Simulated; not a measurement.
# Si8HF: the cost of one run

Program: an electronic-structure code. Level of theory: DFT PBE+D3(BJ), scalar-relativistic, plane waves, PAW. These are calculated values, not measurements.

6 further runs of the same task are left out: 1 that didn't finish, 5 set aside as unsound or not needed.

### 1 The system as given

The structure is triclinic, space group P1 (No. 1). Conventional cell: a = 7.695 Å, b = 7.695 Å, c = 18.471 Å, α = 90.00°, β = 90.00°, γ = 120.00°. Si (site symmetry 1) is surrounded by 1 F at 2.00 Å and 3 Si at 2.27 Å. Si (site symmetry 1) has 3 Si at 2.27 Å as nearest neighbours. Si (site symmetry 1) has 1 H at 2.00 Å and 3 Si at 2.27 Å as nearest neighbours. Si (site symmetry 1) has 3 Si at 2.27 Å and 1 F at 2.41 Å and 1 H at 2.41 Å as nearest neighbours. Around Si (site symmetry 1) lie 3 Si at 2.27 Å and 1 F at 2.60 Å and 1 H at 2.60 Å. Si (site symmetry 1) has 1 F at 2.23 Å and 3 Si at 2.27 Å as nearest neighbours. Around Si (site symmetry 1) lie 1 H at 2.23 Å and 3 Si at 2.27 Å. Only part of the 10 independent sites is listed.

Structure file:

```
CELL_PARAMETERS angstrom
7.69505 0.00000 0.00000
-3.84753 6.66411 0.00000
0.00000 0.00000 18.47080
ATOMIC_POSITIONS crystal
Si 0.16667 0.33333 0.24205
Si 0.16667 0.83333 0.24205
Si 0.66667 0.33333 0.24205
Si 0.66667 0.83333 0.24205
Si 0.33333 0.16667 0.21656
Si 0.33333 0.66667 0.21656
Si 0.83333 0.16667 0.21656
Si 0.83333 0.66667 0.21656
F 0.43957 0.50000 0.28536
H 0.56043 0.50000 0.28536
```

This is the geometry of the first run shown, built on a cell relaxed beforehand with the same method.

### 2 Plan of the line

Atoms count from 1 in the order of the input.

HF lies flat over one site of a rigid substrate while its bond length and height are varied.

- distance F9-H10: 8 values from 0.830 to 2.830 Å
- height of the HF axis above the plane of Si1: 8 values from 0.80 to 3.60 Å

Nothing else is relaxed. Points are written as (first, second).

### 3 Point (0.930 Å, 0.80 Å)

The cell repeats along c, and a dipole correction in the vacuum removes the field between the copies.

input.yaml reads:

```yaml
crystal:
  lattice:
    - [7.6950509495, 0.0, 0.0]
    - [-3.8475254748, 6.6641096057, 0.0]
    - [0.0, 0.0, 18.4707979143]
  atoms:
    - { symbol: Si, position: [0.1666666667, 0.3333333333, 0.2420468209] }
    - { symbol: Si, position: [0.1666666667, 0.8333333333, 0.2420468209] }
    - { symbol: Si, position: [0.6666666667, 0.3333333333, 0.2420468209] }
    - { symbol: Si, position: [0.6666666667, 0.8333333333, 0.2420468209] }
    - { symbol: Si, position: [0.3333333333, 0.1666666667, 0.2165580512] }
    - { symbol: Si, position: [0.3333333333, 0.6666666667, 0.2165580512] }
    - { symbol: Si, position: [0.8333333333, 0.1666666667, 0.2165580512] }
    - { symbol: Si, position: [0.8333333333, 0.6666666667, 0.2165580512] }
    - { symbol: F, position: [0.4395715502, 0.5, 0.2853584311] }
    - { symbol: H, position: [0.5604284498, 0.5, 0.2853584311] }
basis:
  ecutwfc: 420
kpoints:
  mp_grid: { grid: [6, 6, 1] }
hamiltonian:
  xc: pbe
  pseudopotentials: { kind: paw, paw: { folder: soft_1 } }
  dispersion: d3bj
scf:
  occupations: { method: gaussian, width: 0.1 }
output:
  forces: true
  eigenvalues: true
efield:
  axis: 3
  dipole_correction: true
  ramp_width: 0.04
```

Run with:

```bash
$ dft run input.yaml --threads 1 --pin off --max-ram 3072MiB --backend cpu --events-out ev --progress --plain --runs-dir out
```

What time and memory should one allow on 1 thread of Arm Neoverse N1, shared host?

About 1.8 min, with a peak of 0.94 GiB.
